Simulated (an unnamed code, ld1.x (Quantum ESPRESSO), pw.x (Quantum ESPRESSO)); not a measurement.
Al (Z = 13): does the ultrasoft potential hold in the solid?

aluminium (Al), ultrasoft, made with ld1.x (Quantum ESPRESSO) 7.5 (LDA (PW92), scalar-relativistic). Core [Ne], reference 3s2 3p1. Waves: 3s (bound): rcut 1.75, rcutus 2.15 bohr; 3s channel at 1.15 Ry: rcut 1.75, rcutus 2.15 bohr; 3p (bound): rcut 1.70, rcutus 2.20 bohr; 3p channel at 0.2 Ry: rcut 1.70, rcutus 2.20 bohr; 3d channel at 0.35 Ry: rcut 2.25, rcutus 2.55 bohr; 3d channel at 1.65 Ry: rcut 2.25, rcutus 2.55 bohr. Local part: all-electron potential smoothed inside 1.75 bohr (lloc = -2). Core correction: a·sin(br)/r model core inside 2.15 bohr. Augmentation charge: PSQ, inside the norm-conserving radii.

Crystal test: fcc Al in pw.x 7.5, no spin, 14³ k-points, Fermi–Dirac smearing 0.01 Ry, cutoffs 40/320 Ry. The reference is all-electron LAPW (unnamed code) with the same functional, mesh and smearing; V0 and B0 come from Birch–Murnaghan fits to the pressures at five volumes. Errors are pseudo minus all-electron; Δ is the rms difference of the E(V) curves that follow from these fits, minima aligned, over ±6 % about the mean V0. Mesh and smearing are coarse, so the numbers serve the comparison and aren't converged zero-temperature values; the lattice is a test structure that the element need not adopt.

All-electron: a0 = 3.983 Å (V0 = 15.80 Å³/atom), B0 = 82.8 GPa.

Q: How far does the potential miss the all-electron equation of state?

A: mean pressure error (GPa): -0.05; a0 (Å): 3.982; a0 error (%): -0.02; B0 error (%): -1.1; Δ (meV/atom): 0.2.

```json
{"V (Å³/atom)": "15.050", "P all-electron (GPa)": "4.50", "P pseudo (GPa)": "4.39"}
{"V (Å³/atom)": "15.446", "P all-electron (GPa)": "1.97", "P pseudo (GPa)": "1.89"}
{"V (Å³/atom)": "15.842", "P all-electron (GPa)": "-0.23", "P pseudo (GPa)": "-0.28"}
{"V (Å³/atom)": "16.238", "P all-electron (GPa)": "-2.14", "P pseudo (GPa)": "-2.16"}
{"V (Å³/atom)": "16.634", "P all-electron (GPa)": "-3.79", "P pseudo (GPa)": "-3.79"}
```

Q: At the middle volume, how do free energy and pressure move when the wave cutoff is lowered (ecutrho held at 320 Ry)?

A:

```json
{"cutoff (Ry)": "18", "shift of F (meV/atom)": "+1.3", "shift of P (GPa)": "-0.02"}
{"cutoff (Ry)": "24", "shift of F (meV/atom)": "+0.6", "shift of P (GPa)": "-0.00"}
{"cutoff (Ry)": "32", "shift of F (meV/atom)": "+0.1", "shift of P (GPa)": "-0.00"}
```

The run at the middle volume (104 k-points, 5 iterations) took about 6.4 s on one core of a shared host (Intel(R) Xeon(R) Platinum 8375C CPU @ 2.90GHz, 96 threads, 744 GiB, load 42).
